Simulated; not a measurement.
# YbP in the zincblende structure

Level of theory: DFT, PBE+U (U_eff = 1 eV on Yb 4f), scalar-relativistic, collinear spin; plane waves to 420 eV with PAW datasets, 10×10×10 k-mesh, Gaussian smearing of 0.05 eV. The datasets are the program's generated set soft_2.

```cif
data_structure
_symmetry_space_group_name_H-M 'F-43m'
_symmetry_Int_Tables_number 216
_cell_length_a 6.4487
_cell_length_b 6.4487
_cell_length_c 6.4487
_cell_angle_alpha 90.000
_cell_angle_beta 90.000
_cell_angle_gamma 90.000
_cell_volume 268.17
loop_
_atom_site_label
_atom_site_type_symbol
_atom_site_symmetry_multiplicity
_atom_site_Wyckoff_symbol
_atom_site_fract_x
_atom_site_fract_y
_atom_site_fract_z
_atom_site_occupancy
Yb1 Yb 4 a 0.00000 0.00000 0.00000 1
P1 P 4 d 0.25000 0.25000 0.75000 1
```

This is a trial structure; measured cells of the compound in the Crystallography Open Database are in space group Fm-3m (rock salt).

Magnetic state: ferromagnetic, site spin moments Yb 0.45; P 0.34 μB.

The pressure at this geometry is -2.2 GPa.

Question: Which orbitals carry the states at the Fermi level, and how many states are there?

Answer: Within 0.1 eV of it: Yb 4f 49 %, P 3p 38 %, Yb 5d 12 % (shares among the projected shells). The density of states at the Fermi level is about 5.3 states/eV per cell, averaged over 0.3 eV.

Density of states (tetrahedra, averaged over 0.5 eV; states/eV per cell of 2 atoms; energy in eV from the Fermi level; projections on Löwdin-orthogonalised atomic orbitals, summed over sites):

```
    E  total  Yb 4f up  Yb 4f down  P 3p  Yb 5d up  Yb 5d down
-2.10    1.5       0.1         0.0   0.9       0.3         0.0
-1.60    2.3       0.0         0.1   1.4       0.1         0.3
-1.10    4.6       2.2         0.1   1.7       0.4         0.1
-0.60   21.3      11.1         7.2   2.1       0.3         0.4
-0.10   10.0       0.5         6.4   2.3       0.2         0.4
 0.40    0.4       0.0         0.1   0.2       0.0         0.0
 0.90    0.0       0.0         0.0   0.0       0.0         0.0
 1.40    0.0       0.0         0.0   0.0       0.0         0.0
 1.90    0.0       0.0         0.0   0.0       0.0         0.0
 2.40    1.0       0.0         0.0   0.0       0.5         0.4
 2.90    1.1       0.0         0.0   0.1       0.4         0.4
 3.40    1.2       0.0         0.0   0.1       0.4         0.4
 3.90    2.9       0.0         0.0   0.2       1.1         0.9
```

With a Hubbard U or exact exchange the result depends on the state in which the open shell ends, and a lower one can't be excluded. For elements this heavy, spin–orbit coupling would shift levels and gaps; it isn't included here. Site moments are of spin, integrated over atomic spheres. The run holds 0.6 f electrons more on Yb than the trivalent ion has, so it is between trivalent and divalent here. In such compounds it is trivalent as a rule, so this state is likely an artefact, and the extra f charge swells the ion.

Of two timed runs behind this (inputs of 2 atoms), the shorter needed 21 s of wall time and the longer 51 s, on 2 threads (processor not recorded). Among them: PBE+U single point, 21 s. The program was a development build.
